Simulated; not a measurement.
# YP (WC type): other levels of theory at one geometry

The task here is to estimate one member of a computed series from the others.

Program: an electronic-structure code. Level of theory: DFT at several levels, plane waves, PAW. These are calculated values, not measurements.

2 further runs of the same task are left out: 2 set aside as unsound or not needed. Runs told in other sessions of the task aren't counted.

## The structure to begin with

It takes space group P-6m2 (No. 187, hexagonal). The conventional cell has a = 3.908 Å, b = 3.908 Å, c = 3.561 Å, α = 90.00°, β = 90.00°, γ = 120.00°. Around Y (site symmetry -6m2) lie 6 P at 2.87 Å. Around P (site symmetry -6m2) lie 6 Y at 2.87 Å.

As a file:

```cif
data_structure
_symmetry_space_group_name_H-M 'P 1'
_symmetry_Int_Tables_number 1
_cell_length_a 3.9083
_cell_length_b 3.9083
_cell_length_c 3.5612
_cell_angle_alpha 90.000
_cell_angle_beta 90.000
_cell_angle_gamma 120.000
_cell_volume 47.11
loop_
_atom_site_label
_atom_site_type_symbol
_atom_site_fract_x
_atom_site_fract_y
_atom_site_fract_z
_atom_site_occupancy
Y1 Y 0.00000 0.00000 0.00000 1
P1 P 0.66667 0.33333 0.50000 1
```

This cell comes from an earlier session at PBE: 23.555 Å³/atom at 0.01 GPa, on a 10×10×10 mesh, a metal on this mesh.

Levels to run: PBE+SOC; r²SCAN; PBEsol; LDA. Hardware: 2 threads of Arm Neoverse V2, shared host.

Set-up of the first run:

input.yaml

```yaml
crystal:
  lattice:
    - [3.9083342116, 0.0, 0.0]
    - [-1.9541671058, 3.3847167137, 0.0]
    - [0.0, 0.0, 3.5612123372]
  atoms:
    - { symbol: "Y", position: [0.0, 0.0, 0.0] }
    - { symbol: P, position: [0.6666666667, 0.3333333333, 0.5] }
basis:
  ecutwfc: 420
  ecutrho_ratio: 4
kpoints:
  mp_grid: { grid: [10, 10, 10] }
hamiltonian:
  xc: pbe
scf:
  occupations: { method: gaussian, width: 0.05 }
output:
  forces: true
  stress: true
  eigenvalues: true
  populations: true
  dos: { projected: true, de: 0.02 }
  write_density: true
  write_potential: true
  elf: true
  volumetric_format: npy
magnetization:
  noncollinear: true
  spin_orbit: true
```

Started as:

```console
$ dft run input.yaml --threads 2 --pin off --max-ram 2662MiB --backend cpu --events-out ev --progress --plain --runs-dir out
```

Steps of the session up to this table: PBE+SOC; r²SCAN; PBEsol; LDA.

One of the session's tables, all rows but one given; the rest of the session is left out.

| level | pressure (GPa) |
| --- | --- |
| PBE | 0.0 |
| LDA | -4.7 |
| PBEsol | ? |
| PBE+SOC | 0.0 |
| r²SCAN | 0.3 |

Q: Estimate the row for PBEsol from the others.

**Answer.** pressure (GPa): -2.8. In the column «pressure (GPa)» it lies between LDA (-4.7) and PBE (0.0).

The pressure runs from -4.7 GPa (LDA) to 0.3 GPa (r²SCAN); a negative pressure means that level wants a smaller cell, a positive one a larger cell. Total energies of different levels have different zeros and can't be compared.

Wall times with 2 atoms in the input: LDA single point, 2.7 s; PBEsol single point, 2.8 s; r2SCAN single point, 7.6 s; PBE single point with spin-orbit coupling, 15 s; PBE single point, 16 s. They ran on 2 threads of Arm Neoverse V2. The times give a sense of scale, and aren't a controlled comparison. The machines were shared, so the times are rough. The program was a development build.
